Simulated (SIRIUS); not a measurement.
The system is CuO.

```xyz
2
Lattice="0.0000 2.3273 2.3273 2.3273 0.0000 2.3273 2.3273 2.3273 0.0000" Properties=species:S:1:pos:R:3 pbc="T T T"
Cu    0.0000    0.0000    0.0000
O     1.1636    1.1636    1.1636
```

Measurements of this composition are mostly on another form, of space group No. 15.

```yaml
Program: SIRIUS 7.10.0
Task: single point
Functional: PBE
Potentials_or_basis: PseudoDojo 0.4.1 PBE standard (scalar relativistic)
Cutoff: 1254 eV
Density_cutoff: 5016 eV
k_mesh: 10 × 10 × 10
Occupations: fermi-dirac, width 0.05 eV
Spin: no spin polarisation
```

On this cell: pressure -9.8 GPa; largest force zero by symmetry; band gap on the k mesh none (metal or under the smearing width).

The same run follows on a disturbed copy (atoms moved at random, drawn with an rms of 0.05 Å):

```
Cu O
1.0
     0.00000    2.32725    2.32725
     2.32725    0.00000    2.32725
     2.32725    2.32725    0.00000
Cu O
1 1
Cartesian
  0.0035 0.0118 0.0065
  1.1878 1.1898 1.1175
```

Task: What changes?

Result: The energy (extrapolated to zero smearing) moves by +1.9 meV/atom; pressure -9.6 GPa; largest force 0.159 eV/Å; band gap on the k mesh none (metal or under the smearing width).

Forces on the atoms (eV/Å):
```
Cu   0.068  0.059 -0.131
O   -0.068 -0.059  0.131
```

Stress tensor (GPa, compression positive):
```
-9.59  0.56 -0.34
 0.56 -9.58 -0.35
-0.34 -0.35 -9.60
```

Caveats: an odd number of electrons without spin polarisation forces a metal; a magnetic or distorted state may lie lower; the run has no spin polarisation; semilocal functionals often make such compounds metallic where correlation or magnetic order opens a gap, which also shifts bond lengths.

Of two timed runs behind this (PBE single point; inputs of 2 atoms), the shorter needed 74 s of wall time and the longer 11 min, on one thread of Arm Neoverse V1 or Arm Neoverse V2. The hosts were shared, so the times are rough.
